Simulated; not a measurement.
All numbers below come from an electronic-structure code, DFT PBE, scalar-relativistic, plane waves, PAW. Cutoff 420 eV, Γ-centred meshes of about 0.25 Å⁻¹ or finer for metals and 0.3 Å⁻¹ for insulators (2π included), Gaussian smearing. No spin polarisation.

These are static total energies at zero pressure.

Two forms of Al₃Si₂F were relaxed alike.

1.

```xyz
6
Lattice="-2.1208 2.1208 6.0341 2.1208 -2.1208 6.0341 2.1208 2.1208 -6.0341" Properties=species:S:1:pos:R:3 pbc="T T T"
Al    0.0000    2.1208    3.0170
Al    2.1208    0.0000    5.7414
Al    2.1208    0.0000    0.2927
Si    0.0000    0.0000    7.6783
Si    0.0000    0.0000    4.3899
F     0.0000    0.0000    0.0000
```

2.

```xyz
6
Lattice="0.0000 4.7412 3.4112 3.1782 0.0000 3.4112 3.1782 4.7412 0.0000" Properties=species:S:1:pos:R:3 pbc="T T T"
Al    4.7673    7.1118    3.6834
Al    1.5891    2.3706    0.2722
Al    3.1782    4.7412    0.8972
Si    3.1782    3.5478    5.3702
Si    3.1782    5.9347    5.3702
F     3.1782    4.7412    2.6047
```

**Question.** Which would you expect to be lower, and how large is the difference?

**Answer.** They are level within the accuracy (4 meV/atom apart, with cell 2 the lower in these runs). Cell 1 has space group I-4m2 (No. 119), 18.1 Å³/atom and no gap on its mesh; cell 2 has space group Fmm2 (No. 42), 17.1 Å³/atom and no gap. Counting Al or Si atoms around F (for each partner element, those within 1.25 times its shortest distance or 1.15 times the sum of covalent radii, where it is the nearest in units of that sum or under 1.3; the shortest distance is added where it is long for a bond), cell 1 has F 4 from 2.1 Å and cell 2 has F 1. Cell 2 holds Si–Si pairs (shortest 2.39 Å); in cell 1 the shortest Si–Si distance is 3.29 Å. Both come from trial cells of a structure search, whose lowest cell (C2/c, 18.9 Å³/atom) lies 132 meV/atom below the lower of the two.

For metals, differences of a few meV/atom aren't resolved. The zero gap of I-4m2 may come from the functional, which often closes small gaps. Trial moments fell under 0.15 μB along the way in I-4m2 and Fmm2; another start might hold them. Cells relaxed within their symmetry can be saddle points. Some candidate types were left out of the draw beforehand, so a known form may be missing.

Wall times, where recorded: PBE single point (4 runs, 6 atoms), 5.1 to 6.9 s each; PBE cell relaxation (3 runs, 6 to 12 atoms), 32 s to 2.3 min each. They ran on one thread of AMD EPYC 9R45 (Zen 5). Launch command: `dft run input.yaml --threads 1 --pin off --max-ram 2560MiB --backend cpu --events-out ev --progress --plain --runs-dir out`. The times give a sense of scale, and aren't a controlled comparison. The hosts were shared, and the program was a development build.
